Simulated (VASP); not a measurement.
Crystal: Zr3Ge.

```
Zr Ge
1.0
     0.00000    3.44402    3.44402
     3.44402    0.00000    3.44402
     3.44402    3.44402    0.00000
Zr Ge
3 1
Direct
  0.25000 0.25000 0.25000
  0.75000 0.75000 0.75000
  0.50000 0.50000 0.50000
  0.00000 0.00000 0.00000
```

The cell was built by a generator and needn't be a form met in nature.

- Program: VASP 6.6.1
- Task: relaxation of cell and atoms
- Functional: vdW-DF-cx
- Potentials or basis: VASP PAW PBE potentials, release 64 (Zr_sv, Ge_d)
- Cutoff: 600 eV
- k mesh: 5 × 5 × 5
- Occupations: fermi-dirac, width 0.05 eV
- Spin: no spin polarisation

At the start: pressure -3.7 GPa; volume 20.43 Å³/atom.

Question: How do energy, volume and symmetry change on relaxing?

Answer: Over 3 steps the energy falls by 8.6 meV/atom and the volume is 19.70 Å³/atom (-3.5 %); space group Fm-3m (No. 225, to 0.05 Å).

The path:
```
step  energy change (eV)  largest force (eV/Å)  pressure (GPa)  volume (Å³)
   1              0.0000                0.0000           -3.71        81.70
   2             -0.0037                0.0000            3.98        76.23
   3             -0.0344                0.0000           -0.04        78.82
```

Final structure:
```yaml
crystal:
  lattice:
    - [0.00000, 3.40299, 3.40299]
    - [3.40299, 0.00000, 3.40299]
    - [3.40299, 3.40299, 0.00000]
  atoms:
    - { symbol: Zr, position: [0.25000, 0.25000, 0.25000] }
    - { symbol: Zr, position: [0.75000, 0.75000, 0.75000] }
    - { symbol: Zr, position: [0.50000, 0.50000, 0.50000] }
    - { symbol: Ge, position: [0.00000, 0.00000, 0.00000] }
```

Caveat: the PAW data sets were made with another functional, which shifts forces and pressure a little.

Time and hardware: the vdW-DF-cx cell relaxation behind this (4 atoms in its input) took 4.5 min on one MPI rank of Intel Xeon Platinum 8488C (Sapphire Rapids). The command was `mpirun -np 1 vasp_std > vasp.out`. The host was shared with other jobs, which can slow a run.
